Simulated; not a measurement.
# Strength of the C–C bond: C2H4O2 → CH3 + CHO2

Species: C2H4O2 (acetic acid) `CC(=O)O`, singlet; CH3 (methyl radical) `[CH3]`, doublet; CHO2 `O=[C]O`, doublet. 

Shapes, held fixed at every level: PBE0-D4/def2-TZVP. Flexible molecules stand in one conformer, not always the lowest. Programs: an electronic-structure code. The zero-point and thermal change to 298 K, harmonic and unscaled (PBE0-D4/def2-TZVP), is -22.9 kJ/mol.

```json
{"level": "HF/def2-TZVPP", "kind": "Hartree–Fock", "ΔH(298 K) (kJ/mol)": "+290.2", "less CCSD(T)/CBS estimate": "-111.2", "core time (sum over the molecules)": "–"}
{"level": "PBE0-D4/def2-TZVPP", "kind": "global hybrid", "ΔH(298 K) (kJ/mol)": "+392.9", "less CCSD(T)/CBS estimate": "-8.5", "core time (sum over the molecules)": "5.6 s"}
{"level": "wB97M-V/def2-TZVPP", "kind": "range-separated hybrid", "ΔH(298 K) (kJ/mol)": "+404.0", "less CCSD(T)/CBS estimate": "+2.6", "core time (sum over the molecules)": "18 s"}
{"level": "wB97X-V/def2-TZVPP", "kind": "range-separated hybrid", "ΔH(298 K) (kJ/mol)": "+403.2", "less CCSD(T)/CBS estimate": "+1.8", "core time (sum over the molecules)": "15 s"}
{"level": "B2PLYP/def2-TZVPP", "kind": "double hybrid", "ΔH(298 K) (kJ/mol)": "+381.7", "less CCSD(T)/CBS estimate": "-19.7", "core time (sum over the molecules)": "9.3 s"}
{"level": "CCSD/def2-SVP", "kind": "coupled cluster or CI", "ΔH(298 K) (kJ/mol)": "+383.3", "less CCSD(T)/CBS estimate": "-18.1", "core time (sum over the molecules)": "–"}
{"level": "CCSD(T)/def2-TZVPP", "kind": "coupled cluster or CI", "ΔH(298 K) (kJ/mol)": "+391.2", "less CCSD(T)/CBS estimate": "-10.2", "core time (sum over the molecules)": "44 s"}
{"level": "CCSD(T)/CBS estimate", "kind": "coupled cluster or CI", "ΔH(298 K) (kJ/mol)": "+401.4", "less CCSD(T)/CBS estimate": "0.0", "core time (sum over the molecules)": "2.9 min"}
```

The highest level, CCSD(T)/CBS estimate, gives ΔH(298 K) = +401.4 kJ/mol; the levels span +290.2 to +404.0. The column of differences is taken from that level and isn't an error. Hartree–Fock misses the correlation of the pair that is broken and comes out low. No measured value is set beside it here. Open shells run unrestricted unless RO is named. The CBS estimate extrapolates MP2 from def2-TZVPP and def2-QZVPP and adds CCSD(T) − MP2 in the triple-zeta set, cores frozen. Core time is wall time times threads, on shared x86 and Arm servers, and rough.

Run times: 21 of the runs behind this (inputs of 4 to 8 atoms) took 0.35 to 43 s of wall time each (median 2.1 s), on 2 threads (processor not recorded). Among them: PBE0-D4/def2-TZVPP single point (3 runs), 0.35 to 1.3 s each; CCSD(T)/def2-SVP single point (3 runs), 0.4 to 1.5 s each; wB97X-V/def2-TZVPP single point (3 runs), 1.1 to 3.5 s each; wB97M-V/def2-TZVPP single point (3 runs), 1.4 to 4.2 s each; CCSD(T)/def2-TZVPP single point (3 runs), 1.1 to 15 s each; PBE0-D4/def2-TZVP vibrational analysis (3 runs), 3.1 to 43 s each. This isn't a like-for-like benchmark. The program was a development build.
